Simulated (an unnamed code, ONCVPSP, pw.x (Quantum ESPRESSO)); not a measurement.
**From atom to crystal: ONCV potential for Cs (Z = 55)**

caesium (Cs), optimised norm-conserving Vanderbilt (ONCV), made with ONCVPSP 4.0.1.1 (patched build) (PBE, scalar-relativistic). Core [Kr] 4d10 5s2, reference 5p6 6s1. Waves: 6s: rc 4.00 bohr, ncon 5, nbas 10, qcut 1.4 1/bohr, 2 projectors, debl 2.7 Ha; 5p: rc 2.45 bohr, ncon 4, nbas 7, qcut 7.1 1/bohr, 1 projector; d scattering state at 0.39 Ha: rc 4.25 bohr, ncon 4, nbas 7, qcut 2.5 1/bohr, 2 projectors, debl 0.3 Ha. Local part: polynomial inside 1.95 bohr (lpopt 2, dvloc0 0 Ha). Core correction: polynomial model core, fcfact 0.7.

In the d channel the program set the typed energies aside and used 0.050, 0.350 Ha.

Atomic tests: cutoffs needed: 13 Ha and 16 Ha (the cutoffs (Ha) at which the residual kinetic energy of the hardest occupied pseudo-wave falls to 1 and 0.1 mHa per electron); ghost test: no bound ghost flagged; GHOST(+) flagged for s at 88.7 eV, d at 107.7 eV; configuration tests: 1 of 4 tests not solved or not reliable.

Crystal test: fcc Cs in pw.x 7.5, no spin, 8³ k-points, Fermi–Dirac smearing 0.01 Ry, cutoffs 50/200 Ry. The reference is all-electron LAPW (unnamed code) with the same functional, mesh and smearing; V0 and B0 come from Birch–Murnaghan fits to the pressures at five volumes. Errors are pseudo minus all-electron; Δ is the rms difference of the E(V) curves that follow from these fits, minima aligned, over ±6 % about the mean V0. Mesh and smearing are coarse, so the numbers serve the comparison and aren't converged zero-temperature values; the lattice is a test structure that the element need not adopt.

All-electron: a0 = 7.776 Å (V0 = 117.54 Å³/atom), B0 = 1.9 GPa.

Task: How far does the potential miss the all-electron equation of state?

Result: mean pressure error (GPa): -0.01; a0 (Å): 7.763; a0 error (%): -0.16; B0 error (%): +0.3; Δ (meV/atom): 0.2. Atomic configuration tests: 1 of 4 tests not solved or not reliable.

```tsv
V (Å³/atom)	P all-electron (GPa)	P pseudo (GPa)
111.667	0.11	0.10
114.605	0.05	0.04
117.544	-0.00	-0.01
120.483	-0.04	-0.05
123.421	-0.08	-0.09
```

Task: At the middle volume, how do free energy and pressure move when the wave cutoff is lowered (ecutrho kept at four times it)?

Result:

```tsv
cutoff (Ry)	shift of F (meV/atom)	shift of P (GPa)
22	+437.4	-2.46
30	+36.2	-0.33
40	+0.7	-0.01
```

The run at the middle volume (29 k-points, 7 iterations) took about 38 s on one core of a shared host (Neoverse-N1, 64 threads, 124 GiB, load 53).
